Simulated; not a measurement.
# BeS (P6_3mc) at 2 levels of theory

One geometry, relaxed with PBE; plane waves with PAW potentials, scalar-relativistic. No spin polarisation. Gaps are the least over mesh and band path; pressure is positive in compression, and isn't given for hybrids.

```cif
data_structure
_symmetry_space_group_name_H-M 'P 1'
_symmetry_Int_Tables_number 1
_cell_length_a 3.4394
_cell_length_b 3.4394
_cell_length_c 5.6677
_cell_angle_alpha 90.000
_cell_angle_beta 90.000
_cell_angle_gamma 120.000
_cell_volume 58.06
loop_
_atom_site_label
_atom_site_type_symbol
_atom_site_fract_x
_atom_site_fract_y
_atom_site_fract_z
_atom_site_occupancy
Be1 Be 0.66667 0.33333 0.06291 1
Be2 Be 0.33333 0.66667 0.56291 1
S1 S 0.66667 0.33333 0.43709 1
S2 S 0.33333 0.66667 0.93709 1
```

```tsv
level	cutoff (eV)	k mesh	gap (eV)	pressure (GPa)
PBE	420	12×12×4	3.71	0.0
```

What comes out on the same cell with HSE06?

```json
{"level": "HSE06", "cutoff (eV)": "420", "k mesh": "6×6×4", "gap (eV)": "4.67", "pressure (GPa)": "-"}
```

The structure comes from a generated guess; another structure or a mixture of phases may lie lower.

Wall times with 4 atoms in the input, where recorded: PBE cell relaxation, 16 s; PBE single point, 72 s; HSE06 single point, 7 min. They ran on one thread of Intel Xeon Platinum 8259CL (Skylake/Cascade Lake). The times give a sense of scale, and aren't a controlled comparison. The hosts were shared, so the times are rough. The program was a development build.
